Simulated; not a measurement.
**Zn15O16, a cell with a point defect**

```xyz
31
Lattice="6.5237 0.0000 0.0000 -3.2618 5.6497 0.0000 0.0000 0.0000 10.5358" Properties=species:S:1:pos:R:3 pbc="T T T"
Zn   -1.6309    4.7081    5.2679
Zn    0.0000    1.8832    0.0000
Zn    0.0000    1.8832    5.2679
Zn    1.6309    4.7081    0.0000
Zn    1.6309    4.7081    5.2679
Zn    3.2618    1.8832    0.0000
Zn    3.2618    1.8832    5.2679
Zn    0.0000    3.7665    2.6339
Zn    0.0000    3.7665    7.9018
Zn    1.6309    0.9416    2.6339
Zn    1.6309    0.9416    7.9018
Zn    3.2618    3.7665    2.6339
Zn    3.2618    3.7665    7.9018
Zn    4.8928    0.9416    2.6339
Zn    4.8928    0.9416    7.9018
O    -1.6309    4.7081    1.9965
O    -1.6309    4.7081    7.2644
O     0.0000    1.8832    1.9965
O     0.0000    1.8832    7.2644
O     1.6309    4.7081    1.9965
O     1.6309    4.7081    7.2644
O     3.2618    1.8832    1.9965
O     3.2618    1.8832    7.2644
O     0.0000    3.7665    4.6305
O     0.0000    3.7665    9.8984
O     1.6309    0.9416    4.6305
O     1.6309    0.9416    9.8984
O     3.2618    3.7665    4.6305
O     3.2618    3.7665    9.8984
O     4.8928    0.9416    4.6305
O     4.8928    0.9416    9.8984
```

Level: r2SCAN, collinear spin; 500 eV; 3×3×2 (shifted by 0, 0, 0.5 steps) mesh; fermi-dirac occupations (width 0.1 eV); the program, fixed geometry.

Magnetic state (reached from a saved solution, and it need not be the lowest): O25 up, O27 up, O29 up.

(1) Is there a gap?

(2) Which atom feels the largest force, and which way?

(3) How is the charge shared?

(4) Describe some of the short contacts.

(5) What does the stress say?

Origin: a cell with a point defect, so it need not be a known compound. Caveats: the k mesh is coarse if the cell is a metal; the gap is not wide against the smearing.

Results:

(1) Counting bands on this mesh leaves a gap of 0.15 eV, but it is narrow, so a finer mesh and a narrower smearing would have to settle it.

(2) The largest is on O25 (and as large on other atoms): 1.17 eV/Å, components (0.99, -0.57, -0.27). It makes 67° with the line to a nearest neighbour, Zn2 at 1.99 Å.

(3) Bader charges in e: Zn +1.29, O -1.28 to -1.03. In the mean Zn gives up most and O takes most.

(4) Zn–O at 1.99 Å: least valence density 0.56 e/Å³ and ELF 0.18 there. Both are smooth PAW fields, read partly inside the augmentation spheres.

(5) The pressure is -5.3 GPa (compression positive), so with the atoms held at these fractions the cell would first shrink; the forces are large, so a full relaxation may end otherwise.

Cost: the run behind this (31 atoms in its input) needed 84 s on 4 threads (processor not recorded). The program was a development build.
